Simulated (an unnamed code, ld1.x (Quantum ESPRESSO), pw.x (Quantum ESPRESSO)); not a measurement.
## Ir (Z = 77): does the RRKJ potential hold in the solid?

```
Element                 : Ir (Z = 77)
Generator               : ld1.x (Quantum ESPRESSO) 7.5
Type                    : norm-conserving RRKJ (Kleinman–Bylander form)
Functional              : PBE
Relativity              : scalar-relativistic
Frozen core             : [Xe] 4f14
Valence charge          : 9
Reference configuration : 5d7 6s2 6p0
Partial waves           : 6p (bound, empty): rc 2.50 bohr; 5d (bound): rc 1.85 bohr; 6s (bound): rc 2.00 bohr
Local potential         : the s channel
Core correction         : none
```

Crystal test: bcc Ir in pw.x 7.5, no spin, 15³ k-points, Fermi–Dirac smearing 0.01 Ry, cutoffs 55/220 Ry. The reference is all-electron LAPW (unnamed code) with the same functional, mesh and smearing; V0 and B0 come from Birch–Murnaghan fits to the pressures at five volumes. Errors are pseudo minus all-electron; Δ is the rms difference of the E(V) curves that follow from these fits, minima aligned, over ±6 % about the mean V0. Mesh and smearing are coarse, so the numbers serve the comparison and aren't converged zero-temperature values; the lattice is a test structure that the element need not adopt.

All-electron: a0 = 3.113 Å (V0 = 15.09 Å³/atom), B0 = 303.1 GPa.

Question: How far does the potential miss the all-electron equation of state?

Answer: mean pressure error (GPa): +9.91; a0 (Å): 3.145; a0 error (%): +1.03; B0 error (%): -1.4; Δ (meV/atom): 31.4. This is a poor potential for the solid.

| V (Å³/atom) | P all-electron (GPa) | P pseudo (GPa) |
| --- | --- | --- |
| 14.401 | 15.87 | 28.23 |
| 14.780 | 6.56 | 17.54 |
| 15.159 | -1.43 | 8.33 |
| 15.538 | -8.29 | 0.41 |
| 15.917 | -14.17 | -6.40 |

Question: At the middle volume, how do free energy and pressure move when the wave cutoff is lowered (ecutrho kept at four times it)?

Answer:

```
cutoff (Ry)  shift of F (meV/atom)  shift of P (GPa)
         25                +2816.7           -138.92
         33                 +181.3            -16.16
         44                   +4.4             +0.20
```

The run at the middle volume (120 k-points, 6 iterations) took about 7.9 s on one core of a shared host (Neoverse-V1, 32 threads, 247 GiB, load 22).
